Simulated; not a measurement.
# CrB (Fm-3m): a series of runs

Runs on CrB. Level: PBE. Tasks: single point.

Everything below comes from runs of the program. Logs are shortened: lines on timing, memory, paths and dates and some standing lists are left out, and cuts for length are marked.

**1. Starting point**

The structure is cubic, space group Fm-3m (No. 225). Conventional cell: a = 4.159 Å, b = 4.159 Å, c = 4.159 Å, α = 90.00°, β = 90.00°, γ = 90.00°. Cr (site symmetry m-3m) has 6 B at 2.08 Å as nearest neighbours. Around B (site symmetry m-3m) lie 6 Cr at 2.08 Å.

The cell was built by a generator and needn't be a form met in nature.

**2. Single point, PBE, collinear spin, program default start**

input.yaml reads:

```yaml
crystal:
  lattice:
    - [0.0, 2.07968, 2.07968]
    - [2.07968, 0.0, 2.07968]
    - [2.07968, 2.07968, 0.0]
  atoms:
    - { symbol: Cr, position: [0.5, 0.5, 0.5] }
    - { symbol: B, position: [0.0, 0.0, 0.0] }
hamiltonian:
  xc: pbe
  pseudopotentials: { kind: paw }
magnetization:
  spin_polarized: true
  initial_magnetization: 0.0
  spin_locking: { lock_magnetization: hard }
kpoints:
  mp_grid: { grid: [9, 9, 9] }
scf:
  occupations: { method: fermi_dirac, width: 0.05 }
  lower_state_search: "off"
output:
  forces: true
  stress: true
  eigenvalues: true
  write_density: true
  write_potential: true
  elf: true
  volumetric_format: npy
```

Potentials or basis: built-in PAW.

Run with:

```bash
> dft run input.yaml --threads 2 --pin off --max-ram 5632MiB --backend cpu --events-out ev --progress --plain --runs-dir out
```

The program printed:

```text
Warning: output.stress: scf.convergence.dr2_threshold = 1e-7 eV (the SCF's general default) is looser than the 2e-10 eV advised for a printed stress (1e-10 eV for each atom of the cell: 2). What an SCF threshold leaves in a stress goes as its square root, and in the free energy as the threshold itself, and one threshold admits the most on a small cell: of the crystals measured, under no hybrid functional and no lock of the moments, on runs that ended without the residual-converged pass, on stresses that held no estimate of that error, the worst erred by over 100 MPa in a component at 1e-7 eV an atom and by under 5 at 1e-10. Set scf.convergence.dr2_threshold to 2e-10 eV or tighter. The threshold is an SCF's pass mark: one that does not reach it within its budget of iterations ends unconverged, or closes short of it on a stop that the run arms, and scf.convergence.dr2_threshold's page says what that costs each kind of run
Warning: RAYON_NUM_THREADS=2 ignored (pool sized by the plan → 2); use --threads N
Engine: dft, aarch64-unknown-linux-gnu
Pseudopotentials: kind: paw
Pseudopotential: Cr, paw, valence charge 14, recommended cutoff 420 eV (normal), Cr.paw
Pseudopotential: B, paw, valence charge 3, recommended cutoff 420 eV (normal), B.paw
Functional definition: PBE
  parameter kappa = 0.804
  parameter beta = 0.06672455060314922
  exchange = pbe_x(kappa = kappa, mu = beta*pi^2/3)
  correlation = pbe_c(beta = beta)
Crystal: 2 atoms, lattice volume = 17.990 Å³
Basis set: ecut = 420 eV, 339 PW (Γ), exchange–correlation on 40×40×40 points (8 copies of the dense FFT grid, shifted against one another)
Bands: 13, of which v1, the nominal top of the filled ones, is band 9 counted from 1 (8 counted from 0)
Symmetry: 48 space group operations
Space group: Fm-3m (ITA 225), of the structure as read, at distance tolerance 2.6e-5 Å
k-points: 35 of 729
Non-local potential: Cr, projectors of the file, l = 0: 3, l = 1: 2, l = 2: 3, l = 3: 1
Non-local potential: B, projectors of the file, l = 0: 2, l = 1: 2, l = 2: 1
PAW form: soft (Blöchl's): semilocal exchange-correlation on the pseudo side does not see the compensation charge
PAW one-centre angular grid: Cr, 590 points (default); XC on 64 Gauss nodes
PAW one-centre angular grid: B, 110 points (default); XC on 64 Gauss nodes
Initial density: superposition of atomic densities (chi_scale 0.1, normalization cell, long waves kept (reshape's long-wave potential 0.00 eV rms))
Initial wavefunctions: pseudopotential atomic-orbital guess
Functional: x = pbe(κ = 0.804, μ = 0.2195149727645171), c = pbe(β = 0.06672455060314922)
SCF iter   1: F=—  HF=-3538.702129 eV  |F-HF|=—  |Δ(HF+E_count)|=         —  Δρ=1.87e-1 (↑1.87e-1 ↓1.87e-1)  dr2=2.73e1  dr2_m=0.00e0  M=0.000 μB ∫|m|=0.000 μB  β_m=0.30  ethr=3.10e-3  ⟨swp⟩=3.6  Hψ=1984  notcnv=0
preconditioner: auto → none  [metal: Δε(μ)=0.015 eV  Ē_g=9.019 eV  σ=0.050 eV  W_gap=0.07  n_scr=8 (ndim 8)  ℏωp=26.3 eV  f_vac=0.000  D(μ)=1.78/eV (n_scr^D=14)  sad-step TF]
SCF iter   2: F=—  HF=-3534.075841 eV  |F-HF|=—  |Δ(HF+E_count)|=    4.63e0  Δρ=3.97e-2 (↑3.97e-2 ↓3.97e-2)  dr2=1.29e0  dr2_m=0.00e0  M=0.000 μB ∫|m|=0.000 μB  β_m=0.33  ethr=3.10e-3  ⟨swp⟩=3.0  Hψ=1323  notcnv=0
SCF iter   3: F=—  HF=-3533.827474 eV  |F-HF|=—  |Δ(HF+E_count)|=   2.48e-1  Δρ=1.91e-2 (↑1.91e-2 ↓1.91e-2)  dr2=7.62e-2  dr2_m=0.00e0  M=0.000 μB ∫|m|=0.000 μB  β_m=0.55  ethr=3.10e-3  ⟨swp⟩=2.1  Hψ=797  notcnv=0
SCF iter   4: F=—  HF=-3533.799543 eV  |F-HF|=—  |Δ(HF+E_count)|=   2.79e-2  Δρ=4.77e-3 (↑4.77e-3 ↓4.77e-3)  dr2=1.07e-2  dr2_m=0.00e0  M=0.000 μB ∫|m|=0.000 μB  β_m=0.65  ethr=4.48e-4  ⟨swp⟩=2.3  Hψ=972  notcnv=0
SCF iter   5: F=—  HF=-3533.800223 eV  |F-HF|=—  |Δ(HF+E_count)|=   6.79e-4  Δρ=2.83e-3 (↑2.83e-3 ↓2.83e-3)  dr2=4.39e-3  dr2_m=0.00e0  M=0.000 μB ∫|m|=0.000 μB  β_m=0.79  ethr=6.32e-5  ⟨swp⟩=2.0  Hψ=910  notcnv=0
SCF iter   6: F=—  HF=-3533.800417 eV  |F-HF|=—  |Δ(HF+E_count)|=   1.95e-4  Δρ=1.69e-3 (↑1.69e-3 ↓1.69e-3)  dr2=1.76e-3  dr2_m=0.00e0  M=0.000 μB ∫|m|=0.000 μB  β_m=0.87  ethr=2.58e-5  ⟨swp⟩=1.0  Hψ=471  notcnv=0
SCF iter   7: F=—  HF=-3533.800338 eV  |F-HF|=—  |Δ(HF+E_count)|=   7.95e-5  Δρ=6.34e-4 (↑6.34e-4 ↓6.34e-4)  dr2=2.51e-4  dr2_m=0.00e0  M=0.000 μB ∫|m|=0.000 μB  β_m=0.93  ethr=1.04e-5  ⟨swp⟩=1.6  Hψ=493  notcnv=0
SCF iter   8: F=—  HF=-3533.800305 eV  |F-HF|=—  |Δ(HF+E_count)|=   3.26e-5  Δρ=6.56e-5 (↑6.56e-5 ↓6.56e-5)  dr2=2.83e-6  dr2_m=0.00e0  M=0.000 μB ∫|m|=0.000 μB  β_m=0.90  ethr=1.48e-6  ⟨swp⟩=1.8  Hψ=525  notcnv=0
SCF iter   9: F=—  HF=-3533.800316 eV  |F-HF|=—  |Δ(HF+E_count)|=   1.11e-5  Δρ=2.84e-6 (↑2.84e-6 ↓2.84e-6)  dr2=6.30e-9  dr2_m=0.00e0  M=0.000 μB ∫|m|=0.000 μB  β_m=0.95  ethr=5.88e-10  ⟨swp⟩=5.4  Hψ=2486  notcnv=0
SCF iter  10: F=-3533.800316 eV  HF=-3533.800316 eV  |F-HF|=9.09e-10  |Δ(HF+E_count)|=  3.74e-10  Δρ=1.32e-6 (↑1.32e-6 ↓1.32e-6)  dr2=1.02e-9  dr2_m=0.00e0  M=0.000 μB ∫|m|=0.000 μB  ethr=3.71e-11  ⟨swp⟩=4.0  Hψ=1832  notcnv=0
SCF 1 converged in 10 iterations: F = -3533.800316 eV  dr2 = 1.02e-9
SCF converged after 10 iterations
Stability checked in part: among states of this total moment the steps that led to this state did not find it unstable. No probe was made; neither looks for a lower state of another moment (fixed_total_moment; see scf.lower_state_search)
Magnetization: 0.0000 μB (8.5000 up, 8.5000 down)
Absolute magnetization: 0.0000 μB (∫|ρ↑−ρ↓|)
Spin contamination: 0.0000 ħ² per cell (⟨S²⟩ above its minimum at these occupations)
Per-site moments (μB) at R_I (Å): [(0.0, 0.8578680000000002), (0.0, 0.8578680000000002)]
Free energy (F): -3533.800316 eV
Harris-Foulkes:  -3533.800316 eV  (|F-HF|=9.09e-10)
Internal energy: -3533.788411 eV  (E = F + TS)
E sigma→0 (E₀):  -3533.794364 eV
Entropy (-TS):   -0.011905 eV (-5.952 meV/atom)
Fermi energy:    16.625344 (↑ 16.625344, ↓ 16.625344) eV
--- Per-component energies (eV) ---
  E_band       = -158.986483
  E_kinetic    = 392.778484
  E_local      = -1388.329146  (includes V_loc(G=0)·N_el)
  E_nonlocal   = 90.734753
  E_hartree    = 602.787136
  E_xc         = -172.786805
  E_vxc        = -217.661676  (∫ρ·V_xc dr)
  E_paw        = -1273.567783  (= ΣΔE_a)
  E_vpaw       = -242.082098  (= ΣTr[D̂ρ^β])
  E_aug_tail   = 0.000406  (compensation charges beyond the density's cutoff)
  E_ewald      = -1785.405456
  E_smearing   = -0.011905  (= −TS)
  E_closure    = 0.000000  (closes the sum)
  Σ components = -3533.800316   (vs F -3533.800316, Δ=0.00e0)
--- Forces (eV/Å), atoms counted from 1 ---
  atom   1  Cr     0.00000000     0.00000000     0.00000000
  atom   2  B     -0.00000000     0.00000000    -0.00000000
  max |Σ_I F_I| component: 7.02e-29 eV/Å
--- Stress (GPa, compression-positive) ---
        0.037314       0.000000      -0.000000
        0.000000       0.037314      -0.000000
       -0.000000       0.000000       0.037314
  P = ⅓ Tr σ = 0.0373 GPa (0.373 kbar)
--- Band table (eV; the first three rows and the last of 70) ---
  k-point 0 ↑: bands = ["-55.3926", "-26.6447", "-26.6447", "-26.6447", "4.7676", "15.3010", "15.3010", "15.3010", "16.0675", "16.0675", "20.8165", "20.8165", "20.8165"]
  k-point 1 ↑: bands = ["-55.3886", "-26.6746", "-26.6482", "-26.6482", "5.0821", "14.9139", "15.2363", "15.2363", "15.7908", "15.7908", "20.5663", "21.5055", "21.5055"]
  k-point 2 ↑: bands = ["-55.3784", "-26.7499", "-26.6570", "-26.6570", "5.9856", "13.8828", "14.4351", "14.4351", "16.1061", "16.1061", "19.9856", "22.9179", "22.9179"]
  k-point 34 ↓: bands = ["-55.3474", "-26.8240", "-26.7929", "-26.7299", "9.6003", "12.2269", "12.6575", "13.7378", "17.3800", "17.9928", "18.5336", "20.1792", "21.3090"]
```

It took 0.95 s on 2 threads of Arm Neoverse V1, shared host; peak memory 0.24 GiB.

Results:

* Free energy: -3533.8003 eV
* Pressure: 0.0 GPa
* Net moment: 0.00 μB per cell
* Absolute moment: 0.00 μB per cell

Caveat: the total moment is fixed, so each spin has its own Fermi level; the thresholds are loose for stress.

**3. Single point, PBE, collinear spin, ferromagnetic start**

input.yaml: that of step 2 with these lines changed.

```diff
@@ -6,3 +6,3 @@
   atoms:
-    - { symbol: Cr, position: [0.5, 0.5, 0.5] }
+    - { symbol: Cr, position: [0.5, 0.5, 0.5], spin: 0.8 }
     - { symbol: B, position: [0.0, 0.0, 0.0] }
@@ -13,3 +13,3 @@
   spin_polarized: true
-  initial_magnetization: 0.0
+  initial_magnetization: 0.8
   spin_locking: { lock_magnetization: hard }
```

Potentials or basis: built-in PAW.

Run with:

```bash
> dft run input.yaml --threads 2 --pin off --max-ram 5632MiB --backend cpu --events-out ev --progress --plain --runs-dir out
```

Run time: 1.8 s. Hardware: 2 threads of Arm Neoverse V1, shared host; peak memory 0.25 GiB.

It converged, with:

```yaml
Free_energy: -3533.7386 eV
Pressure: 3.6 GPa
Net_moment: 0.80 μB per cell
Absolute_moment: 0.92 μB per cell
Site_moments: Cr +0.75; B -0.05 μB
```

Caveat: the total moment is fixed, so each spin has its own Fermi level; a cell with one magnetic atom can't hold antiferromagnetic order, which such compounds often take; the thresholds are loose for stress.
